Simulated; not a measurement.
All numbers below come from DFT PBE, scalar-relativistic, plane waves, PAW. All cells share a 420 eV cutoff and Γ-centred k meshes spaced about 0.3 Å⁻¹ or finer (0.25 for metals, 2π included). No spin polarisation.

All energies are static (0 K, no zero-point motion).

Two forms of Si₂Mo₅ were relaxed alike.

A. Space group P4/mmm (No. 123), tetragonal, a = 4.456 Å, c = 5.578 Å. Si on its first site is surrounded by 8 Mo at 2.55 Å and 2 Mo at 2.79 Å; Si on its second site is surrounded by 8 Mo at 2.71 Å and 4 Mo at 3.15 Å; around Mo on a site of symmetry 2mm lie 1 Mo at 2.49 Å, 2 Si at 2.55 Å, 2 Mo at 2.71 Å, 2 Si at 2.71 Å and 5 Mo at 3.09–3.15 Å; Mo on a site of symmetry 4/mmm has 8 Mo at 2.71 Å, 2 Si at 2.79 Å and 4 Si at 3.15 Å.

B. Space group I4/mcm (No. 140), tetragonal, a = 9.455 Å, c = 4.851 Å. Si is surrounded by 6 Mo at 2.48–2.56 Å, 4 Mo at 2.81 Å and 2 Si at 3.27 Å; around Mo on a site of symmetry -42m lie 2 Mo at 2.43 Å, 4 Si at 2.56 Å and 8 Mo at 3.03 Å; around Mo on a site of symmetry m lie 2 Si at 2.48–2.54 Å, 3 Mo at 2.80–2.82 Å, 2 Si at 2.81 Å and 6 Mo at 3.03–3.08 Å.

Task: Which form is favoured at zero pressure, and by what margin per atom?

Result: B is lower, by 170 meV/atom. A has space group P4/mmm (No. 123), 15.8 Å³/atom and no gap on its mesh; B has space group I4/mcm (No. 140), 15.5 Å³/atom and no gap. Counting Mo atoms around Si (those within 1.25 times the shortest such distance or 1.15 times the sum of covalent radii, 1.27 where that leaves under three; a plus sign parts nearer from farther groups; a slash parts the counts of unlike sites), A has Si 8+2/8+4 and B has Si 6+4. Both come from trial cells of a structure search, whose lowest cell (Cmmm, 14.9 Å³/atom) lies 63 meV/atom below the lower of the two.

Trial moments fell under 0.15 μB along the way in P4/mmm and I4/mcm; another start might hold them. Cells relaxed within their symmetry can be saddle points. Some candidate types were left out of the draw beforehand, so a known form may be missing.

Wall time of the runs with 7 to 14 atoms in the input, where recorded: PBE single point (2 runs), 21 to 70 s each; PBE cell relaxation (3 runs), 92 s to 9.1 min each. They ran on one thread of Arm Neoverse V2. Launch command: `dft run input.yaml --threads 1 --pin off --max-ram 2560MiB --backend cpu --events-out ev --progress --plain --runs-dir out`. This isn't a like-for-like benchmark. The hosts were shared, so the times are rough. The program was a development build.
